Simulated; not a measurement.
Pressure against volume in Be3Se2O

The structure comes from a proposed guess, relaxed at this level; another structure or a mixture of phases may lie lower.

Theory: DFT PBE, scalar-relativistic, plane waves, PAW. Settings of the last relaxation (12-atom cell): 420 eV, 6×6×4 k points, Gaussian smearing of 0.02 eV, no spin polarisation.

```
CELL_PARAMETERS angstrom
5.07348 -2.87002 0.00000
5.07348 2.87002 0.00000
0.00000 0.00000 5.44198
ATOMIC_POSITIONS crystal
Be 0.83847 0.42923 0.91343
Be 0.57077 0.16153 0.91343
Be 0.10938 0.89062 0.82815
Be 0.42923 0.83847 0.41343
Be 0.16153 0.57077 0.41343
Be 0.89062 0.10938 0.32815
Se 0.83507 0.48410 0.50720
Se 0.48410 0.83507 0.00720
Se 0.16493 0.51590 0.00720
Se 0.51590 0.16493 0.50720
O 0.85339 0.14661 0.99979
O 0.14661 0.85339 0.49979
```

The cell was set to several volumes, with shape and atoms relaxed at each where symmetry leaves them free. Pressure is positive in compression, and energies count from the lowest row.

```csv
row,V (Å³/atom),P (GPa),ΔE (meV/atom),gap on mesh (eV)
1,11.622,16.59,73.7,2.96
2,12.018,?,?,?
3,12.414,7.03,16.5,3.01
4,12.811,3.24,3.9,3.03
5,13.207,0.00,0.0,3.04
6,13.603,-2.73,3.5,3.04
```

Task: Find B = −V·ΔP/ΔV from rows 4 and 6 and from rows 1 and 3, and from the two its slope B′ and its value B0 at zero pressure.

Result: Rows 4 and 6 give −(12.811 + 13.603)/2 × (-2.73 − (3.24))/(13.603 − 12.811) = 99.6 GPa at a mean pressure of 0.26 GPa. Rows 1 and 3 give −(11.622 + 12.414)/2 × (7.03 − (16.59))/(12.414 − 11.622) = 145.1 GPa at a mean pressure of 11.81 GPa. So B′ = (145.1 − 99.6)/(11.81 − (0.26)) = 3.94 and B0 = 99.6 − 3.94 × (0.26) = 98.6 GPa. A third-order Birch–Murnaghan fit to all the energies gives B0 = 99.9 GPa and B′ = 4.1.

Task: Estimate the pressure and energy of row 2.

Result: From row 5, V0 = 13.207 × (1 + (0.00)/98.6) = 13.207 Å³/atom. Murnaghan's form P = (B0/B′)·[(V0/V)^B′ − 1] gives (98.6/3.94) × [(13.207/12.018)^3.94 − 1] = 11.27 GPa; the computed pressure is 11.45 GPa, so the estimate is off by -0.18 GPa. The work of compression from row 3, with the mean of the two pressures, gives ΔE = 16.5 + (11.27 + 7.03)/2 × (12.414 − 12.018)/160.2 × 1000 = 39.1 meV/atom (1 eV/Å³ = 160.2 GPa); the computed value is 39.2 meV/atom.

Task: Fit the gap against pressure through the other rows and estimate it at the computed pressure of row 2.

Result: Over the 5 rows the mean pressure is 4.8260 GPa and the mean gap is 3.016 eV. The sums of products of deviations are S_xx = 226.1 and S_xy = -0.9914, so the slope is -0.9914/226.1 = -0.004385 (r = -0.98, rms misfit 0.01 eV). At 11.45 GPa the line gives 3.016 + (-0.004385) × (11.45 − 4.8260) = 2.99 eV. The computed value is 2.99 eV, so the line is off by 0.00 eV, no more than the largest miss among the fitted rows (0.01 eV).

Kohn–Sham gaps at this level usually fall short of measured ones. All volumes keep the k mesh of the relaxed cell. A later test with randomly moved atoms came back to the same energy, though modes that don't fit the test's cell weren't probed.

Wall-clock times with 12 atoms in the input, where recorded: PBE cell relaxation (2 runs), 33 s to 3 min each; PBE fixed-volume relaxation (3 runs), 3 to 7.6 min each. They ran on one thread of Arm Neoverse V2 or Intel Xeon Platinum 8259CL (Skylake/Cascade Lake). Launch command: `dft run input.yaml --threads 1 --pin off --max-ram 2560MiB --backend cpu --events-out ev --progress --plain --runs-dir out`. Each time covers all that its run computed. The hosts were shared, and the program was a development build.
